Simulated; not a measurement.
Free-standing sheet of Hf₂NF₂ (a trial structure of the M2XT2 fcc type), relaxed with PBE+D3(BJ):

```
Hf N F
1.0
     3.24252    0.00000    0.00000
    -1.62126    2.80811    0.00000
     0.00000    0.00000   34.00000
Hf N F
2 1 2
Direct
  0.33333 0.66667 0.53381
  0.66667 0.33333 0.46619
  0.00000 0.00000 0.50000
  0.66667 0.33333 0.57345
  0.33333 0.66667 0.42655
```

These are results of DFT PBE+D3(BJ), scalar-relativistic, plane waves, PAW, not measurements. Plane waves to 420 eV, a k mesh through Γ of 12×12×1 on the computed 5-atom cell and Gaussian smearing (0.10 eV); no spin polarisation. The sheet is isolated along c (Coulomb cut-off).

```yaml
Band_gap_on_the_sampled_k_points: none (metal)
Work_function: 3.22 eV
```

(1) What does PBE+D3(BJ) with spin-orbit coupling give at the same atoms (12×12×1 mesh, 420 eV)?

(2) What does r2SCAN give at the same atoms (12×12×1 mesh, 500 eV)?

(3) What does HSE06+D3(BJ) give at the same atoms (9×9×1 mesh, 420 eV)?

Spin-orbit coupling is left out, which matters for the bands of heavy elements. Spin polarisation was left out, and a magnetic state may lie lower.

## Answers

(1) Band gap on the sampled k points none (metal or semimetal); work function 3.22 eV.

(2) Band gap on the sampled k points none (metal); work function 3.15 eV.

(3) Band gap on the sampled k points none (metal); work function 3.11 eV.

Wall times with 5 atoms in the input: r2SCAN single point, 67 s on one thread; PBE+D3(BJ) single point, 2.1 min on one thread; PBE+D3(BJ) single point with spin-orbit coupling, 4.8 min on one thread; HSE06+D3(BJ) single point, 9 min on 2 threads. The processor wasn't recorded. Each time covers all that its run computed. The program was a development build.
